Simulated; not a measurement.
**YSi (CsCl type): equation of state**

The task here is to estimate one member of a computed series from the others.

Method: DFT PBE, scalar-relativistic, plane waves, PAW.

2 further runs of the same task are left out: 1 that didn't finish, 1 set aside as unsound or not needed. Runs told in other sessions of the task aren't counted.

## The structure to begin with

The structure is cubic, space group Pm-3m (No. 221). Conventional cell: a = 3.540 Å, b = 3.540 Å, c = 3.540 Å, α = 90.00°, β = 90.00°, γ = 90.00°. Y (site symmetry m-3m) is surrounded by 8 Si at 3.07 Å. Around Si (site symmetry m-3m) lie 8 Y at 3.07 Å.

Structure file:

```cif
data_structure
_symmetry_space_group_name_H-M 'Pm-3m'
_symmetry_Int_Tables_number 221
_cell_length_a 3.5404
_cell_length_b 3.5404
_cell_length_c 3.5404
_cell_angle_alpha 90.000
_cell_angle_beta 90.000
_cell_angle_gamma 90.000
_cell_volume 44.38
loop_
_atom_site_label
_atom_site_type_symbol
_atom_site_symmetry_multiplicity
_atom_site_Wyckoff_symbol
_atom_site_fract_x
_atom_site_fract_y
_atom_site_fract_z
_atom_site_occupancy
Y1 Y 1 a 0.00000 0.00000 0.00000 1
Si1 Si 1 b 0.50000 0.50000 0.50000 1
```

An earlier run at PBE left this cell at 22.188 Å³/atom and 0.00 GPa (10×10×10 mesh).

Volume factors to run: 0.980, 1.020, 0.960, 1.040, 1.070, 1.100, 0.945.

Set-up of the first run:

Input file input.yaml:

```yaml
crystal:
  lattice:
    - [3.5165959053, 0.0, 0.0]
    - [0.0, 3.5165959053, 0.0]
    - [0.0, 0.0, 3.5165959053]
  atoms:
    - { symbol: "Y", position: [0.0, 0.0, 0.0] }
    - { symbol: Si, position: [0.5, 0.5, 0.5] }
basis:
  ecutwfc: 420
  ecutrho_ratio: 4
kpoints:
  mp_grid: { grid: [10, 10, 10] }
hamiltonian:
  xc: pbe
scf:
  occupations: { method: gaussian, width: 0.05 }
output:
  forces: true
  stress: true
  eigenvalues: true
```

On the command line:

```bash
> dft run input.yaml --threads 2 --pin off --max-ram 2662MiB --backend cpu --events-out ev --progress --plain --runs-dir out
```

Among the steps run: Volume × 0.980; Volume × 1.020; At 0.960 of the relaxed volume; At 1.040 of the relaxed volume; At 1.070 of the relaxed volume; At 1.100 of the relaxed volume; At 0.945 of the relaxed volume.

One of the session's tables, all rows but one given; the rest of the session is left out.

It belongs to the step «The fit». 

| volume (Å³/atom) | energy (meV/atom) | pressure (GPa) |
| --- | --- | --- |
| 20.967 | 16.69 | 4.53 |
| 21.300 | 8.69 | 3.18 |
| 21.744 | 2.14 | 1.52 |
| 22.188 | 0.00 | 0.00 |
| 22.631 | ? | ? |
| 23.075 | 7.56 | -2.68 |
| 23.741 | 22.25 | -4.38 |
| 24.406 | 43.58 | -5.85 |

Estimate the missing values for volume (Å³/atom) = 22.631.

Worked estimate for «energy (meV/atom)». A straight line through the neighbours (22.188, 0.00) and (23.075, 7.56) gives 0.00 + (7.56 − 0.00) × (22.631 − 22.188) / (23.075 − 22.188) = 3.78; a parabola fitted to 4 rows on both sides gives 1.99.

As computed: energy (meV/atom): 1.92; pressure (GPa): -1.40. In «energy (meV/atom)» the line misses by +1.86 and the parabola by +0.07.

Cost: 8 of the runs behind this (PBE single point; inputs of 2 atoms) needed 0.83 to 6.7 s of wall time each (median 1.1 s), on 2 threads of Arm Neoverse V2. The hosts were shared, so the times are rough. The program was a development build.
